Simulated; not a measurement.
Theory: DFT PBE, scalar-relativistic, plane waves, PAW. All cells share a 420 eV cutoff and Γ-centred k meshes spaced about 0.3 Å⁻¹ or finer (0.25 for metals, 2π included). No spin polarisation.

All energies are static (0 K, no zero-point motion).

Compare these two cells of TaW2N4, each relaxed at this level.

A.

Space group P6_3/mmc (No. 194). a = 2.930 Å, b = 2.930 Å, c = 23.053 Å, α = 90.00°, β = 90.00°, γ = 120.00°
| atom | site | symmetry | x | y | z |
| --- | --- | --- | --- | --- | --- |
| Ta | 2b | -6m2 | 0.0000 | 0.0000 | 0.2500 |
| W | 4f | 3m. | 0.6667 | 0.3333 | 0.3749 |
| N | 4f | 3m. | 0.3333 | 0.6667 | 0.4224 |
| N | 4f | 3m. | 0.3333 | 0.6667 | 0.3115 |

B.

Space group Fd-3m:1 (No. 227). a = 8.694 Å, b = 8.694 Å, c = 8.694 Å, α = 90.00°, β = 90.00°, γ = 90.00°
```
atom  site  symmetry       x       y       z
  Ta    8a      -43m  0.5000  0.0000  0.5000
   W   16d      .-3m  0.1250  0.8750  0.3750
   N   32e       .3m  0.1290  0.8710  0.1290
```

Question: Which is lower in energy, and by how much?

Answer: B is lower, by 45 meV/atom. A has space group P6_3/mmc (No. 194), 12.2 Å³/atom and no gap on its mesh; B has the spinel type, space group Fd-3m (No. 227), 11.7 Å³/atom and no gap. Counting N atoms around Ta and W (those within 1.25 times the shortest such distance or 1.15 times the sum of covalent radii, 1.27 where that leaves under three; a plus sign parts nearer from farther groups), A has Ta 6, W 3+3 and B has Ta 4, W 6. In A, Ta is surrounded by 6 N at 2.21 Å, 6 Ta at 2.93 Å and 6 W at 3.34 Å; W has 3 N at 2.02 Å, 3 N at 2.23 Å, 6 W at 2.93 Å and 3 Ta at 3.34 Å; around N on its first site lie 3 W at 2.02 Å; 1 more site not described. In B, Ta is surrounded by 4 N at 1.94 Å; W has 6 N at 2.14 Å, 6 W at 3.07 Å and 6 Ta at 3.60 Å; around N lie 1 Ta at 1.94 Å and 3 W at 2.14 Å. Both come from trial cells of a structure search, whose lowest cell (C2/m, 10.8 Å³/atom) lies 107 meV/atom below the lower of the two.

These runs have no spin–orbit coupling, which can matter for Ta and W. Trial moments fell under 0.15 μB along the way in P6_3/mmc and Fd-3m; another start might hold them. Cells relaxed within their symmetry can be saddle points. Some types were kept out of the candidates beforehand, so the set may lack a known form.

Wall time of the runs, where recorded: PBE single point (4 runs, 14 atoms), 21 to 24 s each; PBE cell relaxation (3 runs, 7 to 14 atoms), 73 s to 5.8 min each. They ran on one thread of Intel Xeon Platinum 8259CL (Skylake/Cascade Lake). Launch command: `dft run input.yaml --threads 1 --pin off --max-ram 2560MiB --backend cpu --events-out ev --progress --plain --runs-dir out`. Each time covers all that its run computed. The hosts were shared, and the program was a development build.
